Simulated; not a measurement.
These are results of an electronic-structure code, DFT PBE, scalar-relativistic, plane waves, PAW, not measurements. All cells share a 420 eV cutoff and Γ-centred k meshes spaced at most about 0.3 Å⁻¹ (about 0.25 or finer for metals, 2π included). Collinear spin in cells that started with moments and kept them past the coarse steps, no spin elsewhere.

All energies are static (0 K, no zero-point motion).

Two relaxed structures of Al₃SiNO:

A. (site moments O 0.5 μB)

```cif
data_structure
_symmetry_space_group_name_H-M 'P-6m2'
_symmetry_Int_Tables_number 187
_cell_length_a 6.0818
_cell_length_b 6.0818
_cell_length_c 2.8289
_cell_angle_alpha 90.000
_cell_angle_beta 90.000
_cell_angle_gamma 120.000
_cell_volume 90.62
loop_
_atom_site_label
_atom_site_type_symbol
_atom_site_symmetry_multiplicity
_atom_site_Wyckoff_symbol
_atom_site_fract_x
_atom_site_fract_y
_atom_site_fract_z
_atom_site_occupancy
Al1 Al 3 k 0.47977 0.95955 0.50000 1
Si1 Si 1 e 0.66667 0.33333 0.00000 1
N1 N 1 c 0.33333 0.66667 0.00000 1
O1 O 1 a 0.00000 0.00000 0.00000 1
```

B. (site moments N 1.8 μB)

```cif
data_structure
_symmetry_space_group_name_H-M 'P-6m2'
_symmetry_Int_Tables_number 187
_cell_length_a 6.0603
_cell_length_b 6.0603
_cell_length_c 3.0992
_cell_angle_alpha 90.000
_cell_angle_beta 90.000
_cell_angle_gamma 120.000
_cell_volume 98.57
loop_
_atom_site_label
_atom_site_type_symbol
_atom_site_symmetry_multiplicity
_atom_site_Wyckoff_symbol
_atom_site_fract_x
_atom_site_fract_y
_atom_site_fract_z
_atom_site_occupancy
Al1 Al 3 k 0.18337 0.36674 0.50000 1
Si1 Si 1 a 0.00000 0.00000 0.00000 1
N1 N 1 e 0.66667 0.33333 0.00000 1
O1 O 1 c 0.33333 0.66667 0.00000 1
```

Question: Which arrangement of the elements on these sites is preferred, and by what margin?

Answer: A is lower, by 0.33 eV/atom. The two share one framework of sites and differ in which element sits where. A has space group P-6m2 (No. 187), 15.1 Å³/atom and no gap on its mesh; B has space group P-6m2 (No. 187), 16.4 Å³/atom and no gap. The shortest distance is 2.09 Å (Al–N) in A and 2.21 Å (Al–O) in B. The denser one is the lower, and pressure would at first widen the difference. Even the lower one lies +0.35 eV/atom against the reference forms of the elements (uncorrected), so neither is stable at this level. In A, around Al lie 2 N at 2.09 Å and 2 Si at 2.42 Å; Si has 6 Al at 2.42 Å and 2 Si at 2.83 Å; N is surrounded by 6 Al at 2.09 Å; O has 2 O at 2.83 Å (long against covalent radii, as for large ions). In B, Al has 2 O at 2.21 Å, 2 Si at 2.47 Å, 2 Al at 2.73 Å, 2 Al at 3.10 Å, 2 Al at 3.33 Å and 4 N at 3.41 Å; Si has 6 Al at 2.47 Å, 2 Si at 3.10 Å, 3 N at 3.50 Å and 3 O at 3.50 Å; around N lie 2 N at 3.10 Å, 12 Al at 3.41 Å, 3 Si at 3.50 Å and 3 O at 3.50 Å (long against covalent radii, as for large ions); around O lie 6 Al at 2.21 Å, 2 O at 3.10 Å, 3 Si at 3.50 Å and 3 N at 3.50 Å. Both come from invented guesses. A third cell relaxed alike, in P2/m, lies 1.08 eV/atom below the lower of the two.

The magnetic state reached may not be the lowest. Cells relaxed within their symmetry can be saddle points.

Time and hardware: 3 of the runs behind this (PBE cell relaxation; inputs of 6 atoms) took 2.2 to 3.4 min of wall time each, on one thread of Arm Neoverse V2. Launch command: `dft run input.yaml --threads 1 --pin off --max-ram 2560MiB --backend cpu --events-out ev --progress --plain --runs-dir out`. The hosts were shared, so the times are rough. The program was a development build.
